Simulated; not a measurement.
All numbers below come from DFT PBE, scalar-relativistic, plane waves, PAW. All cells share a 420 eV cutoff and Γ-centred k meshes spaced at most about 0.3 Å⁻¹ (about 0.25 or finer for metals, 2π included). No spin polarisation in the final relaxations.

All energies are static (0 K, no zero-point motion).

Two forms of Lu₂Se₃ were relaxed alike.

A.

```xyz
5
Lattice="2.0251 1.1692 10.9414 -2.0251 1.1692 10.9414 0.0000 -2.3383 10.9414" Properties=species:S:1:pos:R:3 pbc="T T T"
Lu    0.0000    0.0000   23.7407
Lu    0.0000    0.0000    9.0836
Se    0.0000    0.0000   14.1663
Se    0.0000    0.0000   18.6580
Se    0.0000    0.0000    0.0000
```

B.

```xyz
5
Lattice="7.3667 0.0000 0.0000 -3.6834 6.3798 0.0000 0.0000 0.0000 3.6621" Properties=species:S:1:pos:R:3 pbc="T T T"
Lu    0.0000    4.2532    0.0000
Lu    3.6834    2.1266    0.0000
Se    3.6834    0.0000    1.8310
Se   -1.8417    3.1899    1.8310
Se    1.8417    3.1899    1.8310
```

Question: Which would you expect to be lower, and how large is the difference?

Answer: A is lower, by 133 meV/atom. A has space group R-3m (No. 166), 31.1 Å³/atom and a gap of 1.91 eV on its mesh; B has space group P6/mmm (No. 191), 34.4 Å³/atom and no gap. Counting Se atoms around Lu (those within 1.25 times the shortest such distance or 1.15 times the sum of covalent radii; a plus sign parts nearer from farther groups), A has Lu 3+3 and B has Lu 6. Both come from invented guesses.

Weakly bound directions are ill-defined at this level, which has no dispersion term (R-3m), and this can change margins and order among such cells. Kohn–Sham gaps at this level usually fall short of measured ones. The zero gap of P6/mmm may come from the functional, which often closes small gaps. Cells relaxed within their symmetry can be saddle points.

Timing: of two of the runs behind this (PBE cell relaxation; inputs of 5 atoms), the shorter took 1.7 min of wall time and the longer 10 min, on one thread of Intel Xeon Platinum 8375C (Ice Lake). Launch command: `dft run input.yaml --threads 1 --pin off --max-ram 2560MiB --backend cpu --events-out ev --progress --plain --runs-dir out`. The hosts were shared, and the program was a development build.
